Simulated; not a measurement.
**BaBe4Te2: from a trial structure to a relaxed crystal**

These are results of DFT PBE, scalar-relativistic, plane waves, PAW, not measurements. Cutoff 420 eV, Γ-centred k mesh, Gaussian smearing, no spin polarisation in the final step.

The start puts BaBe4Te2 on the sites of a reported K2PdBr4 cell (P4/mmm, No. 123), with Ba in place of Pd, Te in place of K, Be in place of Br, at a guessed volume.

```xyz
7
Lattice="6.4146 0.0000 0.0000 0.0000 6.4146 0.0000 0.0000 0.0000 3.7307" Properties=species:S:1:pos:R:3 pbc="T T T"
Ba    0.0000    0.0000    0.0000
Be    1.4961    1.4961    0.0000
Be    4.9185    1.4961    0.0000
Be    4.9185    4.9185    0.0000
Be    1.4961    4.9185    0.0000
Te    3.2073    0.0000    1.8653
Te    0.0000    3.2073    1.8653
```

Cell and atoms relax at zero pressure; the relaxation can't lower the symmetry of the start. After a coarse first stage the cell is made exact in the group found at 0.06 Å.

The zero of energy is the elements' standard structures at the same level; no fitted shifts are applied.

**Question.** What does it relax into?

**Answer.** It keeps P4/mmm (No. 123), but not the shape of the type it started on. Conventional cell: a = 6.132 Å, c = 3.794 Å. Around Ba lie 4 Be at 2.89 Å; Be is coordinated by 2 Be at 2.05 Å; Te is coordinated by 8 Be at 2.97 Å.

Space group P4/mmm (No. 123). a = 6.132 Å, b = 6.132 Å, c = 3.794 Å, α = 90.00°, β = 90.00°, γ = 90.00°
```json
{"atom": "Ba", "site": "1a", "symmetry": "4/mmm", "x": "0.0000", "y": "0.0000", "z": "0.0000"}
{"atom": "Be", "site": "4j", "symmetry": "m.2m", "x": "0.3332", "y": "0.3332", "z": "0.0000"}
{"atom": "Te", "site": "2e", "symmetry": "mmm.", "x": "0.5000", "y": "0.0000", "z": "0.5000"}
```

**Question.** What are its volume, energy, density and gap?

**Answer.** The volume per atom is 20.38 Å³, the density is 4.99 g/cm³ and the energy over the elements is 0.49 eV/atom. The gap on the 6×6×10 mesh is 0 eV (a metal).

The final run used a 6×6×10 mesh on its 7-atom cell and 0.10 eV smearing. The k mesh leaves about 4 meV/atom of noise in metals. Spin–orbit coupling is left out. Symmetry constrained the relaxation, so the result can be a saddle point.

Cost: 3 runs of about 3.2 core-minutes in all, on Arm Neoverse V1 (shared hosts).